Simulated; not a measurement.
## Convergence notes, G0W0 on NaScSe₂ (ordering on rocksalt)

An ordered 4-atom cell of NaScSe₂ on the rocksalt lattice (R-3m), relaxed with r2SCAN; one-shot G0W0 without spin-orbit coupling. Note: simulated data, non-magnetic, for a generated structure that need not be the stable one.

```cif
data_structure
_symmetry_space_group_name_H-M 'R-3m:H'
_symmetry_Int_Tables_number 166
_cell_length_a 3.9267
_cell_length_b 3.9267
_cell_length_c 20.6380
_cell_angle_alpha 90.000
_cell_angle_beta 90.000
_cell_angle_gamma 120.000
_cell_volume 275.58
loop_
_atom_site_label
_atom_site_type_symbol
_atom_site_symmetry_multiplicity
_atom_site_Wyckoff_symbol
_atom_site_fract_x
_atom_site_fract_y
_atom_site_fract_z
_atom_site_occupancy
Na1 Na 3 a 0.00000 0.00000 0.00000 1
Sc1 Sc 3 b 0.66667 0.33333 0.83333 1
Se1 Se 6 c 0.33333 0.66667 0.90654 1
```

Gaps are read over the mesh points alone. G0W0 values are finite-basis, finite-mesh values.
```csv
start,potentials,frequency model,mesh,empty bands,screening cutoff (eV),Kohn-Sham gap (eV),G0W0 gap (eV),rough cost
PBE,PAW,contour deformation,4×4×4,149,80,1.26,2.61,3 core-minutes
PBE,PAW,contour deformation,4×4×4,345,140,1.26,2.71,10 core-minutes
PBE,PAW,contour deformation,4×4×4,634,210,1.26,2.75,30 core-minutes
HSE06,PAW,contour deformation,4×4×4,345,140,2.21,3.00,19 core-minutes
LDA,PAW,contour deformation,4×4×4,345,140,1.13,2.59,10 core-minutes
r2SCAN,PAW,contour deformation,4×4×4,345,140,1.63,2.82,12 core-minutes
```

G0W0 moves the gap on the mesh from 1.26 eV (PBE) to 2.75 eV (Γ to F). Renormalisation factors Z lie between 0.66 and 0.75.

Raising bands and cutoff together moves the gap by +0.10 eV (80 to 140 eV), then +0.04 eV (140 to 210 eV); the last step is still large, so the basis limit isn't reached. Starting from HSE06 (2.21 eV against PBE's 1.26 eV) gives 3.00 eV, +0.29 eV from G0W0@PBE at the same screening cutoff. Starting from LDA (1.13 eV against PBE's 1.26 eV) gives 2.59 eV, -0.12 eV from G0W0@PBE at the same screening cutoff. Starting from r2SCAN (1.63 eV against PBE's 1.26 eV) gives 2.82 eV, +0.11 eV from G0W0@PBE at the same screening cutoff. r2SCAN runs take a wave cutoff of 500 eV.

Hardware used for the timed runs behind this: 2 threads of Intel Xeon Platinum 8259CL (Skylake/Cascade Lake). The hosts were shared with other jobs. The program was a development build.
